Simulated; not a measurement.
This guess for AlGa3N4 is about to be relaxed.

```cif
data_structure
_symmetry_space_group_name_H-M 'Cmmm'
_symmetry_Int_Tables_number 65
_cell_length_a 6.8252
_cell_length_b 9.6522
_cell_length_c 3.4126
_cell_angle_alpha 90.000
_cell_angle_beta 90.000
_cell_angle_gamma 90.000
_cell_volume 224.81
loop_
_atom_site_label
_atom_site_type_symbol
_atom_site_symmetry_multiplicity
_atom_site_Wyckoff_symbol
_atom_site_fract_x
_atom_site_fract_y
_atom_site_fract_z
_atom_site_occupancy
Al1 Al 2 d 0.00000 0.00000 0.50000 1
Ga1 Ga 4 e 0.25000 0.25000 0.00000 1
Ga2 Ga 2 c 0.50000 0.00000 0.50000 1
N1 N 4 g 0.75000 0.00000 0.00000 1
N2 N 4 j 0.50000 0.75000 0.50000 1
```

All numbers below come from DFT PBE, scalar-relativistic, plane waves, PAW. Cutoff 420 eV, Gaussian smearing, Γ-centred meshes. Cell and atoms relax first on a coarse mesh and then on a converged one. In between, the cell is made exact in the group found at 0.06 Å. The steps can't lower the symmetry of their start. No spin polarisation in the relaxation; trial moments died out in a coarse test.

A guess keeps its type if space group and coordination stay and the shape of the cell changes little (axis ratios within about 15 %, angles within 6°); the volume may change.

Question: Does it keep its structure type, or change into something else?

Answer: It keeps its type. The symmetry stays Cmmm (No. 65). The volume per atom shrinks by 33.1 %, from 14.1 to 9.4 Å³. The shortest distance goes from 2.41 Å (Al–N and Ga–N) to 2.08 Å (Al–N). Counting neighbours within 15 % of an atom's shortest distance, the start has Al 6, Ga 6, N 6 and the end Al 6, Ga 6, N 6.

The last run used a 6×6×10 mesh (in the run's order of axes) for its 8-atom cell and Gaussian smearing of 0.02 eV. Symmetry constrained the relaxation, so the result can be a saddle point. Another cell of AlGa3N4 relaxed alike, in P-4m2, lies 0.41 eV/atom lower, so this cell isn't the stable form at this level.

Wall times with 8 atoms in the input, where recorded: PBE single point (2 runs), 8 to 34 s each; PBE cell relaxation (3 runs), 41 to 88 s each. They ran on one thread of Intel Xeon Platinum 8259CL (Skylake/Cascade Lake). Launch command: `dft run input.yaml --threads 1 --pin off --max-ram 2560MiB --backend cpu --events-out ev --progress --plain --runs-dir out`. The times give a sense of scale, and aren't a controlled comparison. The hosts were shared, so the times are rough. The program was a development build.
